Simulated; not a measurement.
CeSi$_{2}$Os$_{2}$ in the program, settings compared

Input:

```yaml
crystal:
  lattice:
    - [0.0, 4.252562, 0.0]
    - [4.252562, 0.0, 0.0]
    - [2.126281, 2.126281, -5.044856]
  atoms:
    - { symbol: Si, position: [0.375, 0.375, 0.25] }
    - { symbol: Si, position: [0.625, 0.625, 0.75] }
    - { symbol: Os, position: [0.75, 0.25, 0.5] }
    - { symbol: Os, position: [0.25, 0.75, 0.5] }
    - { symbol: Ce, position: [0.0, 0.0, 0.0] }
  symmetry: { tolerance: 0.0003 }
kpoints:
  mp_grid: { grid: [5, 5, 5], shift: [0, 0, 0] }
magnetization:
  spin_polarized: false
scf:
  occupations: { method: fermi_dirac }
hamiltonian:
  pseudopotentials: { kind: paw }
  xc: pbe
basis:
  ecutwfc: 420
output:
  forces: true
  stress: true
  eigenvalues: true
  write_density: true
  write_potential: true
  elf: true
  volumetric_format: npy
```

The command:

```bash
dft run input.yaml --threads 1 --pin off --max-ram 2560MiB --backend cpu --events-out ev --progress --plain --runs-dir out
```

Origin of the cell: a known structure type with other elements, at an estimated volume, so it need not be a known compound.

The smearing width isn't typed, so it takes its default of 0.1 eV.

Output of this run (shortened):

```
band count auto-derived: 36 (N_el = 52.0; filled up to band 26; 32 by the electrons, moments and atoms)
Pseudopotentials: kind: paw
Pseudopotential: Si, paw, valence charge 4, recommended cutoff 420 eV (normal), Si.paw
Pseudopotential: Os, paw, valence charge 16, recommended cutoff 420 eV (normal), Os.paw
Pseudopotential: Ce, paw, valence charge 12, recommended cutoff 420 eV (normal), Ce.paw
Functional definition: PBE
  exchange = pbe_x(kappa = kappa, mu = beta*pi^2/3)
  correlation = pbe_c(beta = beta)
Crystal: 5 atoms, lattice volume = 91.233 Å³
Basis set: ecut = 420 eV, 1753 PW (Γ), exchange–correlation on 60×60×80 points (8 copies of the dense FFT grid, shifted against one another)
Bands: 36, of which v1, the nominal top of the filled ones, is band 26 counted from 1 (25 counted from 0)
Symmetry: 16 space group operations
[… 8 lines left out …]
Initial density: superposition of atomic densities (neutral atoms: chi_scale 0, normalization atom), corrected by the library's trained network
Functional: x = pbe(κ = 0.804, μ = 0.219515), c = pbe(β = 0.066725)
SCF iter   1: F=—  HF=-30619.667480 eV  Δρ=6.41e-3  dr2=3.73e-2
SCF iter   2: F=—  HF=-30619.670254 eV  Δρ=3.60e-3  dr2=1.19e-2
SCF iter   3: F=—  HF=-30619.672143 eV  Δρ=1.17e-3  dr2=1.57e-3
SCF iter   4: F=—  HF=-30619.672090 eV  Δρ=6.98e-4  dr2=5.84e-4
SCF iter   5: F=—  HF=-30619.672069 eV  Δρ=1.87e-4  dr2=4.33e-5
SCF iter   6: F=—  HF=-30619.672058 eV  Δρ=1.10e-4  dr2=1.77e-5
SCF iter   7: F=—  HF=-30619.672057 eV  Δρ=1.71e-5  dr2=5.80e-7
SCF iter   8: F=-30619.672057 eV  HF=-30619.672057 eV  Δρ=3.12e-6  dr2=9.30e-9
SCF 1 converged in 8 iterations: F = -30619.672057 eV  dr2 = 9.30e-9
SCF converged after 8 iterations
Free energy (F): -30619.672057 eV
Harris-Foulkes:  -30619.672057 eV  (|F-HF|=9.63e-9)
Internal energy: -30619.464466 eV  (E = F + TS)
E sigma→0 (E₀):  -30619.568261 eV
Entropy (-TS):   -0.207592 eV (-41.518 meV/atom)
Fermi energy:    15.247132 eV
--- Per-component energies (eV) ---
  E_band       = -352.395505
  E_kinetic    = 1580.944819
  E_local      = -3485.080003  (includes V_loc(G=0)·N_el)
  E_nonlocal   = -1.955375
  E_hartree    = 1426.141313
  E_xc         = -869.091564
  E_vxc        = -911.962530  (∫ρ·V_xc dr)
  E_paw        = -24525.487738  (= ΣΔE_a)
  E_vpaw       = -386.624134  (= ΣTr[D̂ρ^β])
  E_aug_tail   = -0.000141  (compensation charges beyond the density's cutoff)
  E_ewald      = -4744.935776
  E_smearing   = -0.207592  (= −TS)
  Σ components = -30619.672057   (vs F -30619.672057, Δ=0.00e0)
--- Forces (eV/Å), atoms counted from 1 ---
  atom   1  Si     0.000000     0.000000    -1.107963
  atom   2  Si     0.000000     0.000000     1.107963
  atom   3  Os     0.000000     0.000000     0.000000
  atom   4  Os     0.000000     0.000000     0.000000
  atom   5  Ce    -0.000000     0.000000     0.000000
  max |Σ_I F_I| component: 2.60e-18 eV/Å
--- Stress (GPa, compression-positive) ---
      -10.188469       0.000000       0.000000
        0.000000     -10.188469       0.000000
        0.000000       0.000000     -10.345648
  P = ⅓ Tr σ = -10.2409 GPa (-102.409 kbar)
```

The same input was run again with these changes:

1. `hamiltonian.xc` pbe → rpbe
2. `scf.lower_state_search` default → light; `scf.occupations.method` fermi_dirac → gaussian; `scf.occupations.width` default → 0.005
3. `scf.mixing.preconditioner` default → kerker

```json
{"run": "base", "end": "converged", "SCF iterations": "8", "P (GPa)": "-10.24", "max force component (eV/Å)": "1.108", "moment (μB)": "–", "ΔE(σ→0) (meV/atom)": "0"}
{"run": "1", "end": "converged", "SCF iterations": "7", "P (GPa)": "-7.74", "max force component (eV/Å)": "1.040", "moment (μB)": "–", "ΔE(σ→0) (meV/atom)": "–"}
{"run": "2", "end": "converged", "SCF iterations": "7", "P (GPa)": "-10.56", "max force component (eV/Å)": "1.102", "moment (μB)": "–", "ΔE(σ→0) (meV/atom)": "0.16"}
{"run": "3", "end": "converged", "SCF iterations": "9", "P (GPa)": "-10.24", "max force component (eV/Å)": "1.108", "moment (μB)": "–", "ΔE(σ→0) (meV/atom)": "0.00"}
```

Energies are compared only where functional, datasets, charge and starting cell are the same.

Caveats of the base run: f shells without a U or exact exchange are poorly placed; no spin polarisation, so a magnetic state may lie lower; no spin-orbit coupling, though heavy elements are present; the k mesh is coarse if the cell is a metal.

Run 1: forces of this functional can be a tenth off on datasets made under PBE.

The base run took 5.2 s on 1 thread of Arm Neoverse V1, on a shared host, peak memory 0.39 GiB, from the program's own first density.
